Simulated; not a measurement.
The elements of this relaxed trial crystal are hidden behind letters.

```
lattice vectors (Å)
   2.8495    0.0000    0.0000
  -1.4248    2.4677    0.0000
   0.0000    0.0000   11.1512
fractional positions
X 0.6667 0.3333 0.6263
X 0.6667 0.3333 0.3737
X 0.6667 0.3333 0.8810
X 0.6667 0.3333 0.1190
Z 0.0000 0.0000 0.0000
Q 0.0000 0.0000 0.7504
Q 0.0000 0.0000 0.2496
Q 0.0000 0.0000 0.5000
```

The calculation used an electronic-structure code, DFT PBE, scalar-relativistic, plane waves, PAW. Settings of the last relaxation (8-atom cell): 420 eV, 18×18×4 k points, Gaussian smearing of 0.10 eV, collinear spin.

* Space group: P-6m2 (No. 187)
* Conventional cell: a = 2.850 Å, c = 11.151 Å
* Volume per atom: 9.80 Å³
* Density: 5.37 g/cm³
* Energy over the elements: −2.20 eV/atom
* Gap on the 18×18×4 mesh of the 8-atom cell: 0 eV (a metal)
* Net moment per atom: 0.00 μB

Energies are uncorrected and count from the elements' standard states at the same level.

**Question.** X is a d-block element of period 4, Z is a p-block element of period 2 and Q is a p-block element of period 2. Which elements are they?

**Answer.** X = Ti, Z = N, Q = O, so the formula is Ti4NO3. Density times volume gives a mean mass of 5.37 × 9.80/1.6605 = 31.7 u per atom, and this set has 31.7 u. Ti on its first site has 6 O at 2.15–2.17 Å and 8 Ti at 2.82–2.85 Å; N is surrounded by 6 Ti at 2.11 Å; O on a site of symmetry 3m is surrounded by 6 Ti at 2.15–2.20 Å; 2 more sites not described. Other sets within the hints have nearly the same mass, so mass alone doesn't settle it; this one was computed.

A structure relaxed within its symmetry needn't be a true minimum.

Wall times with 8 atoms in the input, where recorded: PBE single point, 11 s; PBE cell relaxation (2 runs), 68 s to 6.3 min each. They ran on one thread of Intel Xeon 6975P-C (Granite Rapids). Launch command: `dft run input.yaml --threads 1 --pin off --max-ram 2560MiB --backend cpu --events-out ev --progress --plain --runs-dir out`. This isn't a like-for-like benchmark. The hosts were shared with other jobs. The program was a development build.
